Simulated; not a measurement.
# Structure search: one Nb2PdSe4 candidate

Method: DFT PBE, scalar-relativistic, plane waves, PAW. Cutoff 420 eV, Gaussian smearing, Γ-centred meshes. Cell and atoms relax first on a coarse mesh, the cell is then made exact in the group found at 0.06 to 0.08 Å, and last on a converged mesh; the steps can't lower the symmetry of their start. No spin polarisation.

The guess for Nb2PdSe4 was proposed by analogy with related compounds (P-3m1, No. 164). Its size is a guess.

```cif
data_structure
_symmetry_space_group_name_H-M 'P-3m1'
_symmetry_Int_Tables_number 164
_cell_length_a 3.5500
_cell_length_b 3.5500
_cell_length_c 13.9800
_cell_angle_alpha 90.000
_cell_angle_beta 90.000
_cell_angle_gamma 120.000
_cell_volume 152.58
loop_
_atom_site_label
_atom_site_type_symbol
_atom_site_symmetry_multiplicity
_atom_site_Wyckoff_symbol
_atom_site_fract_x
_atom_site_fract_y
_atom_site_fract_z
_atom_site_occupancy
Nb1 Nb 2 c 0.00000 0.00000 0.25000 1
Pd1 Pd 1 a 0.00000 0.00000 0.00000 1
Se1 Se 2 d 0.33333 0.66667 0.13000 1
Se2 Se 2 d 0.33333 0.66667 0.37000 1
```

Energies over the elements count from the elements' standard structures at the same level, with no fitted energy shifts.

Task: Which structure results?

Result: The symmetry stays P-3m1 (No. 164). The volume per atom shrinks by 2.3 %, from 21.8 to 21.3 Å³. The shortest distance goes from 2.65 Å (Nb–Se) to 2.61 Å (Nb–Se). Conventional cell: a = 3.552 Å, c = 13.647 Å. Nb is surrounded by 6 Se at 2.61–2.64 Å and 1 Pd at 3.31 Å; around Pd lie 6 Se at 2.67 Å and 2 Nb at 3.31 Å; Se on its first site is surrounded by 3 Nb at 2.61 Å and 3 Pd at 2.67 Å; Se on its second site has 3 Nb at 2.64 Å.

Space group P-3m1 (No. 164). a = 3.552 Å, b = 3.552 Å, c = 13.647 Å, α = 90.00°, β = 90.00°, γ = 120.00°
| atom | site | symmetry | x | y | z |
| --- | --- | --- | --- | --- | --- |
| Nb | 2c | 3m. | 0.0000 | 0.0000 | 0.2429 |
| Pd | 1a | -3m. | 0.0000 | 0.0000 | 0.0000 |
| Se | 2d | 3m. | 0.3333 | 0.6667 | 0.1252 |
| Se | 2d | 3m. | 0.3333 | 0.6667 | 0.3643 |

Task: Give its energy and gap.

Result: The energy over the elements is −0.69 eV/atom and the gap on the 12×12×4 mesh of the 7-atom cell is 0 eV (a metal).

The last run used Gaussian smearing of 0.10 eV. No dispersion correction is applied, so the spacing and binding between layers, chains or molecules are poorly described. The reference form of Se is held partly by dispersion forces, which this level lacks. A later test with randomly moved atoms came back to the same energy, though modes that don't fit the test's cell weren't probed. Another cell of the same search, in Pmma, lies 47 meV/atom lower, so this cell isn't the stable form at this level.

Wall time of the runs with 7 atoms in the input, where recorded: PBE single point (2 runs), 17 s each; PBE cell relaxation (2 runs), 6.4 s to 2.4 min each. They ran on one thread of Intel Xeon 6975P-C (Granite Rapids). Launch command: `dft run input.yaml --threads 1 --pin off --max-ram 2560MiB --backend cpu --events-out ev --progress --plain --runs-dir out`. The times give a sense of scale, and aren't a controlled comparison. The hosts were shared, so the times are rough. The program was a development build.
